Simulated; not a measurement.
A relaxed cell of ScIn₂Sb₃ is given with its symmetry left out. The cell was found from a proposed guess, not taken from experiment.

Method: DFT PBE, scalar-relativistic, plane waves, PAW. Cutoff 420 eV, Γ-centred mesh, Gaussian smearing, no spin polarisation.

```cif
data_structure
_symmetry_space_group_name_H-M 'P 1'
_symmetry_Int_Tables_number 1
_cell_length_a 9.9035
_cell_length_b 9.9035
_cell_length_c 9.9035
_cell_angle_alpha 155.295
_cell_angle_beta 155.295
_cell_angle_gamma 35.220
_cell_volume 169.48
loop_
_atom_site_label
_atom_site_type_symbol
_atom_site_fract_x
_atom_site_fract_y
_atom_site_fract_z
_atom_site_occupancy
Sc1 Sc 0.00000 0.00000 0.00000 1
In1 In 0.32475 0.32475 0.00000 1
In2 In 0.67525 0.67525 0.00000 1
Sb1 Sb 0.15868 0.15868 0.00000 1
Sb2 Sb 0.84132 0.84132 0.00000 1
Sb3 Sb 0.50000 0.50000 0.00000 1
```

Energies over the elements count from the elements' standard structures at the same level, with no fitted energy shifts.

Problem. What space group does it have?

Solution. I4/mmm (No. 139), with Sc and In ordered on rock salt sites. Conventional cell: a = 4.237 Å, c = 18.879 Å. Sc is surrounded by 6 Sb at 3.00 Å; In is surrounded by 6 Sb at 3.01–3.31 Å; Sb on a site of symmetry 4mm is surrounded by 1 Sc at 3.00 Å and 5 In at 3.01–3.14 Å; Sb on a site of symmetry 4/mmm is surrounded by 4 Sc at 3.00 Å and 2 In at 3.31 Å.

Problem. How far does it lie from the elements in energy?

Solution. −0.24 eV/atom. It lies below the elements, which doesn't yet make it stable against other compounds or structures.

Problem. Is it a metal?

Solution. Yes, bands cross the Fermi level on the 10×10×10 mesh.

The last run used a 10×10×10 mesh for its 6-atom cell and Gaussian smearing of 0.10 eV. These runs have no spin–orbit coupling, which can matter for Sb. Symmetry constrained the relaxation, so the result can be a saddle point.

Wall times with 6 atoms in the input, where recorded: PBE single point, 21 s; PBE cell relaxation (2 runs), 18 to 97 s each. They ran on one thread of AMD EPYC 9R45 (Zen 5). Launch command: `dft run input.yaml --threads 1 --pin off --max-ram 2560MiB --backend cpu --events-out ev --progress --plain --runs-dir out`. Each time covers all that its run computed. The hosts were shared with other jobs. The program was a development build.
